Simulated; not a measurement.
Cu Kα1 powder pattern (kinematic, no thermal factors).
```
2θ (°)  relative intensity
 10.61                   5
 14.16                 100
 27.43                  12
 28.36                   1
 29.48                   2
 31.00                  85
 37.39                   3
 40.00                  64
 48.49                  33
 48.86                   3
 50.78                  24
 52.11                  28
 56.61                   2
 58.67                  14
 59.07                   3
 62.59                   2
 64.61                  16
 66.33                   6
 71.30                   1
 73.92                  10
 76.08                   2
 76.38                   1
 77.70                   1
 79.48                  12
 79.82                   8
 82.64                   1
 84.75                  15
 86.31                   3
```

The pattern is computed from a structure relaxed with the program, DFT PBE, scalar-relativistic, plane waves, PAW. No spin polarisation. Its elements are Pd, Pt, Se.

Q: Give the structure.

A: PdPt3Se8.
Space group P-3m1 (No. 164). a = 3.752 Å, b = 3.752 Å, c = 25.001 Å, α = 90.00°, β = 90.00°, γ = 120.00°
```
atom  site  symmetry       x       y       z
  Pd    1b      -3m. 0.0000  0.0000  0.5000
  Pt    2c       3m. 0.0000  0.0000  0.7446
  Pt    1a      -3m. 0.0000  0.0000  0.0000
  Se    2d       3m. 0.3333  0.6667  0.7969
  Se    2d       3m. 0.3333  0.6667  0.0523
  Se    2d       3m. 0.3333  0.6667  0.3076
  Se    2d       3m. 0.3333  0.6667  0.5521
```

A pattern alone doesn't exclude other cells with like lines; this is the one computed.

It was reached by relaxing an invented guess, and it needn't be the stable form of this composition. No dispersion correction is applied, so the spacing between layers, chains or molecules is poorly fixed.

Wall-clock times with 12 atoms in the input, where recorded: PBE cell relaxation, 63 s; PBE single point, 2.3 min. They ran on 4 threads of Intel Xeon at 2.7 GHz. Launch command: `dft run input.yaml --threads 4 --pin off --max-ram 8192MiB --backend cpu --events-out ev --progress --plain --runs-dir out`. Each time covers all that its run computed. The hosts were shared with other jobs. The program was a development build.
